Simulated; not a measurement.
## Calculated ⁴⁷Ti nuclear quadrupole resonance for Ti2O3

Cell: a COD entry, ions relaxed with PBE at fixed cell.

Space group R-3c:H (No. 167); a = 5.1490, c = 13.6420 Å, γ = 120.00°.

```csv
site,Wyckoff,site symmetry,x,y,z
Ti,12c,3.,0.0000,0.0000,0.3461
O,18e,.2,0.6462,0.6667,0.9167
```

One atom of each set is listed; the run and its k-mesh use a cell of 10 atoms with edges of 5.43, 5.43, 5.43 Å.

The numbers come from a DFT calculation (r2SCAN, plane waves and PAW, scalar-relativistic, collinear spin, 500 eV cutoff, Γ-centred 9×9×9 k-points, Fermi–Dirac smearing 0.05 eV). Start moments as typed (μB): 1 on each Ti, none on the rest.

⁴⁷Ti: I = 5/2, Q = 302.0 mb (year-2017 value). Static lattice, zero field.

**Question.** At which frequencies do the ⁴⁷Ti NQR lines lie?

**Answer.** For I = 5/2 and η = 0 the lines are 3|C_Q|/20 and twice that; η pulls their ratio below 2.

```json
{"site": "Ti", "atoms": "4", "V_zz (10²¹ V/m²)": "-2.30", "C_Q (MHz)": "-16.8", "η": "0.00", "line frequencies (MHz)": "2.51, 5.03"}
```

**Question.** And for Ti-49 (I = 7/2, Q = 247.0 mb) on Ti?

**Answer.** C_Q scales with Q to -13.7 MHz, with lines at 0.979, 1.96, 2.94 MHz.

An axis of threefold or higher order runs through Ti, so V_zz lies along it and η is zero.

The largest force is 0.3 eV/Å, so the atoms aren't at the calculated equilibrium and relaxing them would move these values. The program didn't check the stability of this electronic state in full, so a lower one may lie near. With no gap above 0.1 eV, as in a metal, the gradients converge slowly in k; expect changes of a tenth or more on a denser mesh. Semilocal functionals can leave a metal where correlation in the d or f shell opens a gap in the real compound, and that would change the values at and beside Ti. The start moments die out, and the run ends without spin.

Run time: the run behind this (10 atoms in its input) needed 67 s (wall time) on 4 threads of Intel Xeon Platinum 8259CL (Skylake/Cascade Lake), with a peak memory of 1.4 GiB. Launch command: `dft run input.yaml --threads 4 --pin off --max-ram 8192MiB --backend cpu --events-out ev --progress --plain --runs-dir out`. The host was shared, and the program was a development build.
